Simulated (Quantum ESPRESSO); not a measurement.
# Grüneisen parameters and expansion of HfO2 (P2_1/c), part 2 of 8

Wanted: mode Grüneisen parameters of HfO2 and a free-energy fit over volumes.

Quantum ESPRESSO 7.5; DFT PBEsol, scalar-relativistic, plane waves, GBRV ultrasoft pseudopotentials.

So far. Step 2 (Probe on a coarse mesh): The start is under -3.4 GPa at this level and looks like an insulator or semiconductor on this mesh.

### Step 3. Finding the static equilibrium

The vibrations must be taken about the equilibrium of this functional, not about the starting cell, so the structure is relaxed.

The input, relax.in:

```
 &control
    calculation='vc-relax',
    prefix='x',
    outdir='./tmp',
    pseudo_dir='./pseudo',
    tprnfor=.true.,
    tstress=.true.,
    forc_conv_thr=2.0d-05,
    etot_conv_thr=1.0d-07,
    nstep=40,
 /
 &system
    ibrav=0,
    nat=12,
    ntyp=2,
    ecutwfc=45.0,
    ecutrho=270.0,
    occupations='fixed',
    nbnd=50,
 /
 &electrons
    conv_thr=1.0d-11,
    mixing_beta=0.7,
    electron_maxstep=100,
 /
 &ions
 /
 &cell
    press_conv_thr=0.1,
 /
ATOMIC_SPECIES
 Hf    178.4900  Hf.upf
 O      15.9990  O.upf
CELL_PARAMETERS angstrom
     5.118000000    0.000000000    0.000000000
     0.000000000    5.185700000    0.000000000
    -0.858663060    0.000000000    5.213867141
ATOMIC_POSITIONS crystal
 Hf     0.275500000   0.039700000   0.208000000
 Hf     0.724500000   0.539700000   0.292000000
 Hf     0.724500000   0.960300000   0.792000000
 Hf     0.275500000   0.460300000   0.708000000
 O      0.448700000   0.758100000   0.480100000
 O      0.551300000   0.258100000   0.019900000
 O      0.551300000   0.241900000   0.519900000
 O      0.448700000   0.741900000   0.980100000
 O      0.074200000   0.331600000   0.346700000
 O      0.925800000   0.831600000   0.153300000
 O      0.925800000   0.668400000   0.653300000
 O      0.074200000   0.168400000   0.846700000
K_POINTS automatic
 4 4 4 0 0 0
```

Started as:

```bash
$ OMP_NUM_THREADS=1 mpirun -n 8 pw.x -nk 8 -in relax.in > relax.out
```

The program printed:

```text
[banner, memory and clock lines left out]
Program PWSCF v.7.5

     Message from routine setup:
     using ibrav=0 with symmetry is DISCOURAGED, use correct ibrav instead

     G-vector sticks info

     bravais-lattice index     =            0
     lattice parameter (alat)  =       9.6716  a.u.
     unit-cell volume          =     933.8223 (a.u.)^3
     number of atoms/cell      =           12
     number of atomic types    =            2
     number of electrons       =        96.00
     number of Kohn-Sham states=           50
     kinetic-energy cutoff     =      45.0000  Ry
     charge density cutoff     =     270.0000  Ry
     scf convergence threshold =      1.0E-11
     mixing beta               =       0.7000
     number of iterations used =            8  plain     mixing
     energy convergence thresh.=      1.0E-07
     force convergence thresh. =      2.0E-05
     press convergence thresh. =      1.0E-01
     Exchange-correlation= SLA  PW   PSX  PSC
                           (   1   4  10   8   0   0   0)
     nstep                     =           40

     celldm(1)=   9.671618  celldm(2)=   0.000000  celldm(3)=   0.000000
     celldm(4)=   0.000000  celldm(5)=   0.000000  celldm(6)=   0.000000

     crystal axes: (cart. coord. in units of alat)
               a(1) = (   1.000000   0.000000   0.000000 )
               a(2) = (   0.000000   1.013228   0.000000 )
               a(3) = (  -0.167773   0.000000   1.018731 )

     reciprocal axes: (cart. coord. in units 2 pi/alat)
               b(1) = (  1.000000 -0.000000  0.164688 )
               b(2) = (  0.000000  0.986945 -0.000000 )
               b(3) = (  0.000000  0.000000  0.981613 )

     PseudoPot. # 1 for Hf read from file:
     ./pseudo/Hf.upf
     Pseudo is Ultrasoft + core correction, Zval = 12.0
     Using radial grid of  921 points,  8 beta functions with:
                l(1) =   0
                l(2) =   0
                l(3) =   0
                l(4) =   1
                l(5) =   1
                l(6) =   2
                l(7) =   2
                l(8) =   3
     Q(r) pseudized with  6 coefficients,  rinner =    1.200   1.200   1.200
                                                       1.200   1.200   1.200
                                                       1.200

     PseudoPot. # 2 for O  read from file:
     ./pseudo/O.upf
     Pseudo is Ultrasoft + core correction, Zval =  6.0
     Using radial grid of  737 points,  5 beta functions with:
                l(1) =   0
                l(2) =   0
                l(3) =   1
                l(4) =   1
                l(5) =   2
     Q(r) pseudized with  8 coefficients,  rinner =    0.900   0.900   0.900
                                                       0.900   0.900

     atomic species   valence    mass     pseudopotential
     Hf               12.00   178.49000     Hf( 1.00)
     O                 6.00    15.99900     O ( 1.00)

      4 Sym. Ops., with inversion, found ( 2 have fractional translation)

   Cartesian axes

     site n.     atom                  positions (alat units)
         1        Hf     tau(   1) = (   0.2406032   0.0402251   0.2118961  )
         2        Hf     tau(   2) = (   0.6755102   0.5468391   0.2974696  )
         3        Hf     tau(   3) = (   0.5916237   0.9730027   0.8068352  )
         4        Hf     tau(   4) = (   0.1567166   0.4663888   0.7212618  )
         5        O      tau(   5) = (   0.3681521   0.7681280   0.4890929  )
         6        O      tau(   6) = (   0.5479613   0.2615141   0.0202728  )
         7        O      tau(   7) = (   0.4640747   0.2450998   0.5296384  )
         8        O      tau(   8) = (   0.2842655   0.7517137   0.9984586  )
         9        O      tau(   9) = (   0.0160330   0.3359863   0.3531942  )
        10        O      tau(  10) = (   0.9000804   0.8426003   0.1561715  )
        11        O      tau(  11) = (   0.8161938   0.6772415   0.6655372  )
        12        O      tau(  12) = (  -0.0678535   0.1706276   0.8625598  )

     number of k points=    30
                       cart. coord. in units 2pi/alat
        k(    1) = (   0.0000000   0.0000000   0.0000000), wk =   0.0312500
        k(    2) = (   0.0000000   0.0000000   0.2454033), wk =   0.0625000
        k(    3) = (   0.0000000   0.0000000  -0.4908065), wk =   0.0312500
        k(    4) = (   0.0000000   0.2467362   0.0000000), wk =   0.0625000
        k(    5) = (   0.0000000   0.2467362   0.2454033), wk =   0.1250000
        k(    6) = (   0.0000000   0.2467362  -0.4908065), wk =   0.0625000
        k(    7) = (   0.0000000  -0.4934724   0.0000000), wk =   0.0312500
        k(    8) = (   0.0000000  -0.4934724   0.2454033), wk =   0.0625000
        k(    9) = (   0.0000000  -0.4934724  -0.4908065), wk =   0.0312500
        k(   10) = (   0.2500000   0.0000000   0.0411721), wk =   0.0625000
        k(   11) = (   0.2500000   0.0000000   0.2865753), wk =   0.0625000
        k(   12) = (   0.2500000   0.0000000  -0.4496344), wk =   0.0625000
        k(   13) = (   0.2500000   0.0000000  -0.2042312), wk =   0.0625000
        k(   14) = (   0.2500000   0.2467362   0.0411721), wk =   0.1250000
        k(   15) = (   0.2500000   0.2467362   0.2865753), wk =   0.1250000
        k(   16) = (   0.2500000   0.2467362  -0.4496344), wk =   0.1250000
[...]
Dense  grid:    69983 G-vectors     FFT dimensions: (  54,  54,  54)

     Smooth grid:    38075 G-vectors     FFT dimensions: (  45,  48,  48)

     Initial potential from superposition of free atoms

     starting charge      88.0000, renormalised to      96.0000

     negative rho (up, down):  4.687E-01 0.000E+00
     Starting wfcs are   84 randomized atomic wfcs

     per-process dynamical memory:    93.9 Mb

     Self-consistent Calculation

     iteration #  1     ecut=    45.00 Ry     beta= 0.70
     Davidson diagonalization with overlap
     ethr =  1.00E-02,  avg # of iterations =  2.0

     negative rho (up, down):  4.421E-01 0.000E+00

     total energy              =    -892.80759678 Ry
     estimated scf accuracy    <       4.02024646 Ry

     iteration #  2     ecut=    45.00 Ry     beta= 0.70
     Davidson diagonalization with overlap
     ethr =  4.19E-03,  avg # of iterations =  3.0

     negative rho (up, down):  4.518E-01 0.000E+00

     total energy              =    -893.48748593 Ry
     estimated scf accuracy    <       1.85616357 Ry

     iteration #  3     ecut=    45.00 Ry     beta= 0.70
     Davidson diagonalization with overlap
     ethr =  1.93E-03,  avg # of iterations =  2.1

     negative rho (up, down):  4.574E-01 0.000E+00

[...]
Smooth grid:    37435 G-vectors     FFT dimensions: (  45,  48,  48)

     Initial potential from superposition of free atoms

     starting charge      88.0000, renormalised to      96.0000

[...]
Starting wfcs are   84 randomized atomic wfcs

     per-process dynamical memory:    92.8 Mb

     Self-consistent Calculation

[...]
total energy              =    -893.98599378 Ry
[...]
iteration # 15     ecut=    45.00 Ry     beta= 0.70
     Davidson diagonalization with overlap
     ethr =  8.50E-13,  avg # of iterations =  1.5

[...]
total energy              =    -893.98599378 Ry
     estimated scf accuracy    <          4.5E-10 Ry

     iteration # 16     ecut=    45.00 Ry     beta= 0.70
     Davidson diagonalization with overlap
     ethr =  4.70E-13,  avg # of iterations =  2.0

[...]
total energy              =    -893.98599378 Ry
     estimated scf accuracy    <          6.2E-11 Ry

     iteration # 17     ecut=    45.00 Ry     beta= 0.70
     Davidson diagonalization with overlap
     ethr =  1.00E-13,  avg # of iterations =  2.1

     negative rho (up, down):  4.621E-01 0.000E+00

     total energy              =    -893.98599378 Ry
     estimated scf accuracy    <          8.0E-12 Ry

     iteration # 18     ecut=    45.00 Ry     beta= 0.70
     Davidson diagonalization with overlap
     ethr =  1.00E-13,  avg # of iterations =  1.4

     negative rho (up, down):  4.621E-01 0.000E+00

     total energy              =    -893.98599378 Ry
     estimated scf accuracy    <          4.4E-13 Ry

     iteration # 19     ecut=    45.00 Ry     beta= 0.70
     Davidson diagonalization with overlap
     ethr =  1.00E-13,  avg # of iterations =  1.0

     negative rho (up, down):  4.621E-01 0.000E+00

     total energy              =    -893.98599378 Ry
     estimated scf accuracy    <          1.1E-13 Ry

     iteration # 20     ecut=    45.00 Ry     beta= 0.70
     Davidson diagonalization with overlap
     ethr =  1.00E-13,  avg # of iterations =  1.0

     negative rho (up, down):  4.621E-01 0.000E+00

     total energy              =    -893.98599378 Ry
     estimated scf accuracy    <          2.3E-13 Ry

     iteration # 21     ecut=    45.00 Ry     beta= 0.70
     Davidson diagonalization with overlap
     ethr =  1.00E-13,  avg # of iterations =  1.0

     negative rho (up, down):  4.621E-01 0.000E+00

     total energy              =    -893.98599378 Ry
     estimated scf accuracy    <          1.4E-13 Ry

     iteration # 22     ecut=    45.00 Ry     beta= 0.70
     Davidson diagonalization with overlap
     ethr =  1.00E-13,  avg # of iterations =  1.0

     negative rho (up, down):  4.621E-01 0.000E+00

     End of self-consistent calculation

          k = 0.0000 0.0000 0.0000 (  4677 PWs)   bands (ev):

[...]
k = 0.0006 0.0000 0.2471 (  4699 PWs)   bands (ev):

[...]
k =-0.0011 0.0000-0.4942 (  4690 PWs)   bands (ev):

[...]
k = 0.0000 0.2476 0.0000 (  4683 PWs)   bands (ev):

[...]
k = 0.0006 0.2476 0.2471 (  4689 PWs)   bands (ev):

[...]
k =-0.0011 0.2476-0.4942 (  4676 PWs)   bands (ev):

[...]
k = 0.0000-0.4953 0.0000 (  4692 PWs)   bands (ev):

[...]
k = 0.0006-0.4953 0.2471 (  4676 PWs)   bands (ev):

[...]
k =-0.0011-0.4953-0.4942 (  4644 PWs)   bands (ev):

[...]
k = 0.2517 0.0000 0.0420 (  4690 PWs)   bands (ev):

[...]
k = 0.2523 0.0000 0.2891 (  4680 PWs)   bands (ev):

[...]
k = 0.2506 0.0000-0.4521 (  4692 PWs)   bands (ev):

[...]
k = 0.2511 0.0000-0.2050 (  4686 PWs)   bands (ev):

[...]
k = 0.2517 0.2476 0.0420 (  4675 PWs)   bands (ev):

[...]
k = 0.2523 0.2476 0.2891 (  4675 PWs)   bands (ev):

[...]
k = 0.2506 0.2476-0.4521 (  4675 PWs)   bands (ev):

[...]
k = 0.2511 0.2476-0.2050 (  4687 PWs)   bands (ev):

[...]
k = 0.2517-0.4953 0.0420 (  4668 PWs)   bands (ev):

[...]
k = 0.2523-0.4953 0.2891 (  4662 PWs)   bands (ev):

[...]
k = 0.2506-0.4953-0.4521 (  4658 PWs)   bands (ev):

[...]
k = 0.2511-0.4953-0.2050 (  4676 PWs)   bands (ev):

[...]
k =-0.5034 0.0000-0.0841 (  4692 PWs)   bands (ev):

[...]
k =-0.5029 0.0000 0.1630 (  4684 PWs)   bands (ev):

[...]
15.0272  15.7093

          k =-0.5046 0.0000-0.5782 (  4680 PWs)   bands (ev):

[...]
15.2721  15.2721

          k =-0.5034 0.2476-0.0841 (  4700 PWs)   bands (ev):

[...]
15.2298  15.6379

          k =-0.5029 0.2476 0.1630 (  4679 PWs)   bands (ev):

[...]
15.2028  15.7654

          k =-0.5046 0.2476-0.5782 (  4690 PWs)   bands (ev):

[...]
15.3087  15.3087

          k =-0.5034-0.4953-0.0841 (  4692 PWs)   bands (ev):

[...]
15.6448  15.6448

          k =-0.5029-0.4953 0.1630 (  4688 PWs)   bands (ev):

[...]
7.9257   7.9257   8.1961   8.1961   8.3594   8.3594   9.0371   9.0371
     9.3624   9.3624   9.5841   9.5841   9.8104   9.8104  10.1387  10.1387
    15.5609  15.5609

          k =-0.5046-0.4953-0.5782 (  4668 PWs)   bands (ev):

   -49.3109 -49.3109 -49.3044 -49.3044 -18.4520 -18.4520 -18.4123 -18.4123
   -18.0490 -18.0490 -17.9897 -17.9897 -17.9835 -17.9835 -17.9182 -17.9182
    -6.2505  -6.2505  -5.8980  -5.8980  -4.9139  -4.9139  -4.8596  -4.8596
     6.2584   6.2584   6.4931   6.4931   6.8694   6.8694   7.2336   7.2336
     7.9296   7.9296   8.0477   8.0477   8.5302   8.5302   8.5436   8.5436
     9.2914   9.2914   9.6739   9.6739   9.8005   9.8005  10.1659  10.1659
    15.4646  15.4646

     highest occupied, lowest unoccupied level (ev):    10.9143   14.9072

!    total energy              =    -893.98599378 Ry
     estimated scf accuracy    <          8.0E-14 Ry

     The total energy is the sum of the following terms:
     one-electron contribution =    -134.18627764 Ry
     hartree contribution      =     122.89647921 Ry
     xc contribution           =    -359.66401471 Ry
     ewald contribution        =    -523.03218063 Ry

     convergence has been achieved in  22 iterations

     negative rho (up, down):  4.621E-01 0.000E+00

     Forces acting on atoms (cartesian axes, Ry/au):

[...]
atom    5 type  2   force =     0.00001584    0.00000917   -0.00000515
     atom    6 type  2   force =    -0.00001584    0.00000917    0.00000515
     atom    7 type  2   force =    -0.00001584   -0.00000917    0.00000515
     atom    8 type  2   force =     0.00001584   -0.00000917   -0.00000515
     atom    9 type  2   force =     0.00000318    0.00000544    0.00000542
     atom   10 type  2   force =    -0.00000318    0.00000544   -0.00000542
     atom   11 type  2   force =    -0.00000318   -0.00000544   -0.00000542
     atom   12 type  2   force =     0.00000318   -0.00000544    0.00000542

     Total force =     0.000059     Total SCF correction =     0.000000

     Computing stress (Cartesian axis) and pressure

     negative rho (up, down):  4.621E-01 0.000E+00
          total   stress  (Ry/bohr**3)                   (kbar)     P=        0.12
   0.00000104   0.00000000  -0.00000014            0.15        0.00       -0.02
   0.00000000   0.00000065   0.00000000            0.00        0.10        0.00
  -0.00000014   0.00000000   0.00000072           -0.02        0.00        0.11

     XML data file, charge density, pseudopotentials, collected wavefunctions
```

The job ended after 13 min (8 MPI ranks of Arm Neoverse V1, shared host).

The steps of the relaxation (22 of 26):

| step | energy less that of the first step (eV) | largest force (eV/Å) | volume (Å³) |
| --- | --- | --- | --- |
| 1 | 0.0000 | 0.4388 | 138.38 |
| 2 | -0.0362 | 0.2790 | 136.02 |
| 3 | -0.0443 | 0.1327 | 136.17 |
| 5 | -0.0505 | 0.0549 | 136.34 |
| 6 | -0.0515 | 0.0291 | 136.33 |
| 7 | -0.0517 | 0.0169 | 136.30 |
| 8 | -0.0518 | 0.0171 | 136.29 |
| 9 | -0.0519 | 0.0185 | 136.29 |
| 11 | -0.0520 | 0.0167 | 136.28 |
| 12 | -0.0521 | 0.0146 | 136.28 |
| 13 | -0.0522 | 0.0195 | 136.26 |
| 14 | -0.0524 | 0.0237 | 136.23 |
| 15 | -0.0526 | 0.0233 | 136.19 |
| 16 | -0.0527 | 0.0184 | 136.13 |
| 18 | -0.0530 | 0.0131 | 136.06 |
| 19 | -0.0530 | 0.0100 | 136.06 |
| 20 | -0.0531 | 0.0070 | 136.06 |
| 21 | -0.0531 | 0.0028 | 136.06 |
| 22 | -0.0531 | 0.0016 | 136.06 |
| 24 | -0.0531 | 0.0007 | 136.06 |
| 25 | -0.0531 | 0.0004 | 136.06 |
| 26 | -0.0482 | 0.0005 | 136.06 |

| cell as run | before | after | change |
| --- | --- | --- | --- |
| a (Å) | 5.118 | 5.085 | -0.6 % |
| b (Å) | 5.186 | 5.167 | -0.4 % |
| c (Å) | 5.284 | 5.252 | -0.6 % |
| β (°) | 99.35 | 99.61 | +0.3 % |
| volume (Å³/atom) | 11.53 | 11.34 | -1.7 % |

The atoms that moved most (Å, as changes of fractional coordinates times the final cell):

| atom | dx | dy | dz | length |
| --- | --- | --- | --- | --- |
| O12 | -0.007 | -0.034 | -0.035 | 0.049 |
| O11 | 0.007 | -0.034 | 0.035 | 0.049 |
| O9 | -0.007 | 0.034 | -0.035 | 0.049 |
| O10 | 0.007 | 0.034 | 0.035 | 0.049 |
| Hf3 | -0.009 | -0.015 | 0.002 | 0.018 |
| Hf2 | -0.009 | 0.015 | 0.002 | 0.018 |
| Hf4 | 0.009 | -0.015 | -0.002 | 0.018 |
| Hf1 | 0.009 | 0.015 | -0.002 | 0.018 |

The relaxed structure:

```cif
data_structure
_symmetry_space_group_name_H-M 'P 1'
_symmetry_Int_Tables_number 1
_cell_length_a 5.0852
_cell_length_b 5.1669
_cell_length_c 5.2523
_cell_angle_alpha 90.000
_cell_angle_beta 99.614
_cell_angle_gamma 90.000
_cell_volume 136.06
loop_
_atom_site_label
_atom_site_type_symbol
_atom_site_fract_x
_atom_site_fract_y
_atom_site_fract_z
_atom_site_occupancy
Hf1 Hf 0.27724 0.04268 0.20768 1
Hf2 Hf 0.72276 0.54268 0.29232 1
Hf3 Hf 0.72276 0.95732 0.79232 1
Hf4 Hf 0.27724 0.45732 0.70768 1
O5 O 0.44698 0.75829 0.48077 1
O6 O 0.55302 0.25829 0.01923 1
O7 O 0.55302 0.24171 0.51923 1
O8 O 0.44698 0.74171 0.98077 1
O9 O 0.07175 0.33827 0.33999 1
O10 O 0.92825 0.83827 0.16001 1
O11 O 0.92825 0.66173 0.66001 1
O12 O 0.07175 0.16173 0.83999 1
```

This step gave:

| Property | Result |
| --- | --- |
| volume per atom | 11.34 Å³ |
| pressure | 0.01200 GPa |
| gap on the k-mesh | 3.993 eV |

After the last step pw.x solved the final cell once more on a basis chosen for it, which moves the energy without moving the atoms.

(Continued in part 3 of 8.)

[Logs are printed without paths, hosts, clocks, repeated set-up lines and the standing remarks that a program may print on its own settings, such as how far it seeks lower states.]

[Hosts, paths, dates, database ids (printed as entryN), source tags and the programs' standing remarks are cut or masked in the printed files.]

[A step with changed settings may run another functional than the one named; its input shows which.]

[Of the runs on displaced cells, only some may be shown.]
